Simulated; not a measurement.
## Notes on ScClO

```xyz
6
Lattice="3.5032 -0.0331 0.0304 -0.0369 3.8367 -0.0874 0.0746 -0.1924 8.6238" Properties=species:S:1:pos:R:3 pbc="T T T"
Cl    0.7960    0.8203    1.4796
Cl    2.6750    2.6311    7.1020
O     2.6577    2.7894    3.9258
O     0.7625    0.8700    4.5123
Sc    2.6529    0.9347    3.4685
Sc    0.9052    2.8935    5.2012
```

Single point with r2SCAN, no spin polarisation. Cutoff 500 eV, PAW datasets, 5×5×2 (shifted by 0.5, 0, 0 steps) k mesh, fermi-dirac filling (width 0.1488 eV).

Q: Is the cell too large or too small?

A: The pressure is 2.6 GPa (compression positive), so with the atoms held at these fractions the cell would first expand; the forces are large, so a full relaxation may end otherwise. The principal stresses -2.6, 1.0, 9.5 GPa differ, so its shape would change too.

Q: Where is the largest force?

A: The largest is on Sc5: 4.30 eV/Å, components (-0.94, -1.35, -3.97). It makes 122° with the line to a nearest neighbour, O3 at 1.91 Å.

Q: Which orbitals make up the band edges?

A: Within 0.7 eV of the edges, the states project mainly on Cl p (93 %) below the gap and on Sc d (88 %) above it.

Q: Metal or insulator? Give the gap.

A: The gap on the k mesh is 3.40 eV; the mesh may miss the band edges, so the true gap of this level can be smaller.

Q: Describe some of the short contacts.

A: O–Sc at 1.91 Å: least valence density 0.81 e/Å³ and ELF 0.19 there. Cl–Sc at 2.56 Å: least valence density 0.30 e/Å³ and ELF 0.15 there. These are pseudo-fields; inside the PAW spheres they differ from the all-electron ones.

Origin: a known structure type with other elements, at an estimated volume, so it need not be a known compound. Caveats: an odd or shifted mesh can miss the band edges, so this level's true gap may be smaller; atoms or cell far from equilibrium.

Time and hardware: the run behind this (6 atoms in its input) took 15 s (wall time) on one thread (processor not recorded). Command: `dft run input.yaml --threads 1 --pin off --max-ram 2560MiB --backend cpu --events-out ev --progress --plain --runs-dir out`. The program was a development build.
